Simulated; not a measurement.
Level of theory: DFT PBE, scalar-relativistic, plane waves, PAW. All cells share a 420 eV cutoff and Γ-centred k meshes spaced at most about 0.3 Å⁻¹ (about 0.25 or finer for metals, 2π included). Spin is collinear.

These are static total energies at zero pressure.

Two relaxed structures of Gd2ZrN3:

A. (parallel moments up to 6.8 μB)

```yaml
crystal:
  lattice:
    - [3.42768, 0.00000, 0.00000]
    - [0.00000, 3.42768, 0.00000]
    - [0.00000, 0.00000, 14.56266]
  atoms:
    - { symbol: Zr, position: [0.50000, 0.00000, 0.07968] }
    - { symbol: Zr, position: [0.00000, 0.50000, 0.92032] }
    - { symbol: Gd, position: [0.00000, 0.50000, 0.24200] }
    - { symbol: Gd, position: [0.00000, 0.50000, 0.58531] }
    - { symbol: Gd, position: [0.50000, 0.00000, 0.41469] }
    - { symbol: Gd, position: [0.50000, 0.00000, 0.75800] }
    - { symbol: N, position: [0.50000, 0.00000, 0.23381] }
    - { symbol: N, position: [0.00000, 0.50000, 0.41331] }
    - { symbol: N, position: [0.50000, 0.00000, 0.58669] }
    - { symbol: N, position: [0.50000, 0.00000, 0.92496] }
    - { symbol: N, position: [0.00000, 0.50000, 0.07504] }
    - { symbol: N, position: [0.00000, 0.50000, 0.76619] }
```

B. (opposed moments near 6.8 μB on the magnetic atoms; signs in the order of the file 0 + − 0 0 0)

```yaml
crystal:
  lattice:
    - [3.40129, 0.00000, 0.00000]
    - [-1.70064, 2.94560, 0.00000]
    - [0.00000, 0.00000, 8.45658]
  atoms:
    - { symbol: Zr, position: [0.33333, 0.66667, 0.00000] }
    - { symbol: Gd, position: [0.00000, 0.00000, 0.67071] }
    - { symbol: Gd, position: [0.66667, 0.33333, 0.32929] }
    - { symbol: N, position: [0.66667, 0.33333, 0.85313] }
    - { symbol: N, position: [0.00000, 0.00000, 0.14686] }
    - { symbol: N, position: [0.33333, 0.66667, 0.50000] }
```

Task: Which form is favoured at zero pressure, and by what margin per atom?

Result: B is lower, by 48 meV/atom. A has Zr and Gd ordered on rock salt sites, space group P4/nmm (No. 129), 14.3 Å³/atom and no gap on its mesh; B has Zr and Gd ordered on rock salt sites, space group P-3m1 (No. 164), 14.1 Å³/atom and no gap. Their magnetic states differ too, which can make part of the margin. In A, around Zr lie 2 N at 2.24–2.25 Å, 4 N at 2.42 Å, 8 Zr at 3.36–3.43 Å and 4 Gd at 3.39 Å; Gd on its first site is surrounded by 6 N at 2.43–2.49 Å and 4 Zr at 3.39 Å; around N on its first site lie 1 Zr at 2.24 Å, 4 Gd at 2.43 Å and 1 Gd at 2.63 Å; 3 more sites not described. In B, Zr has 6 N at 2.32 Å, 6 Zr at 3.40 Å and 6 Gd at 3.41 Å; around Gd lie 6 N at 2.44–2.50 Å, 9 Gd at 3.40–3.49 Å and 3 Zr at 3.41 Å; N on a site of symmetry 3m has 3 Zr at 2.32 Å and 3 Gd at 2.50 Å; 1 more site not described. Both come from invented guesses.

The 4f shell of Gd is treated without a Hubbard U, which places its levels poorly. Another magnetic order may lie lower. Cells relaxed within their symmetry can be saddle points.
